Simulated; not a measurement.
System: EuCl2, 6 atoms in the cell.

All numbers below come from PBE, plane waves, PAW datasets (generated hard set) (development build).

Cutoff 700 eV; k-mesh 4×4×3 Γ-centred; Fermi–Dirac smearing of 0.05 eV; starting moments Eu1 7, Eu2 -7 μB; no spin–orbit coupling.

```
Eu Cl
1.0
     4.92146    0.00000    0.00000
     0.00000    4.92146    0.00000
     0.00000    0.00000    6.96000
Eu Cl
2 4
Cartesian
  0.0000 0.0000 0.0000
  2.4607 2.4607 3.4800
  0.0000 2.4607 1.7400
  2.4607 0.0000 1.7400
  0.0000 2.4607 5.2200
  2.4607 0.0000 5.2200
```

Q: Is the cell under compression or tension, and by how much?

A: The pressure is 0.53 GPa, so at these settings the cell is compressed and would expand.

Q: Metal or insulator on this mesh?

A: Gapped, with 1.23 eV between the highest filled and lowest empty level on the mesh.

The stress includes the program's correction for the finite plane-wave basis.

A gap read on the mesh is an upper bound of this method's gap, since the mesh can miss a band edge. The cell is a model and need not be the structure known for this compound. The k-mesh is modest, so these values aren't fully converged in k. Spin–orbit coupling is left out; with heavy elements it can shift the gap and split levels by tenths of an eV. With an open f shell the self-consistent state may not be the lowest one. Semilocal functionals give gaps that mostly lie well below measured ones.
